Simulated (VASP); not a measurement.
## From an unnamed-code input to VASP: CaF₂ (strained fluorite)

Unnamed-code input

```yaml
crystal:
  lattice:
    - [-0.1368992917, 2.6914774011, 2.6914774011]
    - [2.6914774011, -0.1368992917, 2.6914774011]
    - [2.6914774011, 2.6914774011, -0.1368992917]
  atoms:
    - { symbol: Ca, position: [0.0, 0.0, 0.0] }
    - { symbol: F, position: [0.25384067, 0.25384067, 0.25384067] }
    - { symbol: F, position: [0.74615933, 0.74615933, 0.74615933] }
kpoints:
  mp_grid: { grid: [8, 8, 8] }
  band_path:
    path:
      - [0.0, 0.0, 0.0]
      - [0.5, 0.0, 0.5]
      - [0.625, 0.25, 0.625]
      - [0.375, 0.375, 0.75]
      - [0.5, 0.5, 0.5]
      - [0.5, 0.25, 0.75]
      - [0.0, 0.5, 0.5]
    npoints: 1
hamiltonian:
  xc: r2scan
scf:
  occupations: { method: fixed }
  n_extra_bands: 4
output:
  forces: true
  stress: true
  eigenvalues: true
```

Q: Write VASP inputs for this cell and level of theory.

A: 

INCAR

```
ALGO = Normal
LWAVE = .FALSE.
LREAL = .FALSE.
METAGGA = R2SCAN
PREC = Accurate
LCHARG = .FALSE.
NSW = 0
ENCUT = 520
ISIF = 2
NBANDS = 19
LASPH = .TRUE.
ISMEAR = 0
NELM = 120
IBRION = -1
EDIFF = 1E-7
SIGMA = 0.01
```

KPOINTS

```
KPOINTS created by Atomic Simulation Environment
0
Gamma
8 8 8
0 0 0
```

KPOINTS_OPT

```
special points
7
Reciprocal
0.0000000000 0.0000000000 0.0000000000 1
0.5000000000 0.0000000000 0.5000000000 1
0.6250000000 0.2500000000 0.6250000000 1
0.3750000000 0.3750000000 0.7500000000 1
0.5000000000 0.5000000000 0.5000000000 1
0.5000000000 0.2500000000 0.7500000000 1
0.0000000000 0.5000000000 0.5000000000 1
```

POSCAR

```
Ca F
 1.0000000000000000
    -0.1368992917000000    2.6914774011000002    2.6914774011000002
     2.6914774011000002   -0.1368992917000000    2.6914774011000002
     2.6914774011000002    2.6914774011000002   -0.1368992917000000
 Ca  F
   1   2
Cartesian
  0.0000000000000000  0.0000000000000000  0.0000000000000000
  1.3316622458171476  1.3316622458171476  1.3316622458171476
  3.9143932646828516  3.9143932646828516  3.9143932646828516
```

VASP ran with the recommended PBE PAW datasets (24 valence electrons in the cell). Other inputs would serve too.

Each program uses its own PAW datasets. VASP's cell holds 24 valence electrons and the unnamed code's 24. The unnamed code's stress includes a Pulay correction; VASP's doesn't.

Run time: the r2SCAN single point behind this (3 atoms in its input) took 2.2 min of wall time on one MPI rank of Intel Xeon Platinum 8488C. Command: `mpirun -np 1 vasp_std`. The host was shared, so the time is rough.
